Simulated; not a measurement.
Computed with DFT PBE, scalar-relativistic, plane waves, PAW. Settings: cutoff 420 eV, Γ-centred meshes spaced at most about 0.3 Å⁻¹, and about 0.25 Å⁻¹ or finer for metals (2π included), Gaussian smearing. No spin polarisation.

All energies are static (0 K, no zero-point motion).

Two forms of Ti₃W₂ were relaxed alike.

A.

Space group Pm-3m (No. 221). a = 4.650 Å, b = 4.650 Å, c = 4.650 Å, α = 90.00°, β = 90.00°, γ = 90.00°
| atom | site | symmetry | x | y | z |
| --- | --- | --- | --- | --- | --- |
| Ti | 3c | 4/mm.m | 0.0000 | 0.5000 | 0.5000 |
| W | 1a | m-3m | 0.0000 | 0.0000 | 0.0000 |
| W | 1b | m-3m | 0.5000 | 0.5000 | 0.5000 |

B.

Space group P6/mmm (No. 191). a = 5.309 Å, b = 5.309 Å, c = 4.898 Å, α = 90.00°, β = 90.00°, γ = 120.00°
```csv
atom,site,symmetry,x,y,z
Ti,3g,mmm,0.5000,0.0000,0.5000
W,2e,6mm,0.0000,0.0000,0.2685
```

Task: Which is lower in energy, and by how much?

Result: B is lower, by 25 meV/atom. A has space group Pm-3m (No. 221), 20.1 Å³/atom and no gap on its mesh; B has space group P6/mmm (No. 191), 23.9 Å³/atom and no gap. Counting all near atoms (those within 1.25 times the shortest distance at each site; a plus sign parts nearer from farther groups; a slash parts the counts of unlike sites), A has Ti 2, W 6/12+8 and B has Ti 8, W 1+1. The lower one is the more open, so pressure narrows the difference. Even the lower one lies +1.38 eV/atom against the reference forms of the elements (uncorrected), so neither is stable at this level. In A, around Ti lie 2 W at 2.33 Å, 4 W at 3.29 Å and 8 Ti at 3.29 Å; around W on its first site lie 12 Ti at 3.29 Å; W on its second site has 6 Ti at 2.33 Å. In B, Ti has 4 Ti at 2.65 Å and 4 W at 2.89 Å; W has 1 W at 2.27 Å, 1 W at 2.63 Å and 6 Ti at 2.89 Å. Both come from invented guesses. The lowest form computed isn't among them: it has Ti and W ordered on fcc sites, space group R-3m (No. 166), 16.7 Å³/atom and lies 1.15 eV/atom below the best shown.

The k mesh leaves some 4 meV/atom of noise in the energy of each metallic cell. Spin–orbit coupling, which can matter for W, is left out. Cells relaxed within their symmetry can be saddle points. Some candidate types were left out of the draw beforehand, so a known form may be missing.

The small preference for B is a contest between two poorly bonded frameworks. In A, the interstitial-like W is squeezed into a Ti octahedron at 2.33 Å, well short of a normal metallic Ti–W contact, while the other W has only weak contacts at 3.29 Å. B instead strings W into chains of alternating spacing, whose 2.27 Å pairs suggest strong, localised d–d bonding, and links Ti into a kagome net. This probably just outweighs its lower density.

Neither arrangement suits metals with partly filled d shells, whose cohesion comes from many contacts of similar length. That explains why the much denser fcc ordering wins by so wide a margin. Yet even that form remains above the elements, and its fcc lattice is at odds with the bcc solid solutions known for Ti–W, which points to a gap in the structures sampled rather than a real preference for fcc. The order of A and B could also change if the weakly bonded W in A carried a magnetic moment.
